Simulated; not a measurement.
## Be started in the widest void in rocksalt SrO, 65 atoms, charge +2

All numbers come from an electronic-structure code (PAW, plane waves, no spin–orbit coupling) at the single k point (¼, ¼, ¼) without its symmetry partners. The atoms were relaxed with PBEsol in a fixed cell; other functionals are single points on those atoms unless said otherwise. The valence top and gap of the host come from its small cell on a dense mesh, with the band extrema sought between the mesh points, lined up by the mean potential, PBEsol gap 3.20 eV, HSE06 gap 4.79 eV, r²SCAN gap 3.79 eV. The charge correction uses an assumed dielectric constant of 14.5.

Cell: a = 10.245 Å, b = 10.245 Å, c = 10.245 Å, α = 90.00°, β = 90.00°, γ = 90.00°.

Nearest atoms after relaxation, from the placed atom (for vacancies from the middle of the vacant sites): O at 1.73 Å, O at 1.73 Å, O at 1.73 Å, O at 1.73 Å, Sr at 2.53 Å, Sr at 2.53 Å, Sr at 2.53 Å, Sr at 2.53 Å.

Chemical potentials μ are those of reference phases of the elements at zero temperature by the same functional (the usual solids, diamond for C, grey Sn, and the molecules H2, N2, O2, F2, Cl2, Br2 and S8).

```tsv
functional	E(defect) − E(host) − Σ nμ + q·E_VBM (eV)	monopole (eV)	alignment (eV)	formation energy at E_F = VBM (eV)	moment (μB)	wall time, shared host
PBEsol	-3.63	0.55	0.00	-3.08	0 (no spin)	4.8 s on NVIDIA GB200 (relaxation)
```

Q: Estimate the formation energy and moment that HSE06 gives on these atoms.

A: -5.00 eV at E_F = VBM (-5.56 eV before the monopole term 0.55 eV and the alignment 0.01 eV), moment 0 (no spin). r²SCAN gives -3.38 eV.

Q: How does the monopole term follow by hand for this cubic cell?

A: q²·α·e²/(4πε₀)/(2εL) with the Madelung constant α = 2.837 and e²/4πε₀ = 14.40 eV·Å: 4 × 2.837 × 14.40 / (2 × 14.5 × 10.245) = 0.55 eV.

HSE06 one-electron levels near the gap (the ten most localised at most), from the host's valence top, not corrected for the charge's images:

```
level (eV)  spin  filling  atoms sharing it  element of the atom with most weight
     -0.24  both     2.00              19.2                                     O
     -0.24  both     2.00              19.3                                     O
     -0.20  both     2.00              15.4                                     O
     -0.19  both     2.00              14.3                                     O
     -0.19  both     2.00              14.3                                     O
     -0.14  both     2.00              19.4                                     O
     -0.14  both     2.00              19.4                                     O
     -0.13  both     2.00              22.1                                spread
     -0.11  both     2.00              21.2                                spread
     -0.11  both     2.00              21.3                                spread
```

r²SCAN one-electron levels near the gap (the ten most localised at most), from the host's valence top, not corrected for the charge's images:

```csv
level (eV),spin,filling,atoms sharing it,element of the atom with most weight
-0.21,both,2.00,19.3,O
-0.21,both,2.00,19.3,O
-0.17,both,2.00,16.1,O
-0.15,both,2.00,13.9,O
-0.15,both,2.00,13.9,O
-0.11,both,2.00,19.3,O
-0.11,both,2.00,19.3,O
-0.10,both,2.00,23.5,spread
-0.09,both,2.00,21.6,spread
-0.09,both,2.00,21.6,spread
```

All elements are taken at their own reference at once; growth conditions shift these energies, within the limits that competing phases set.

One k point and a cell of this size can leave errors of several tenths of an eV in such numbers.
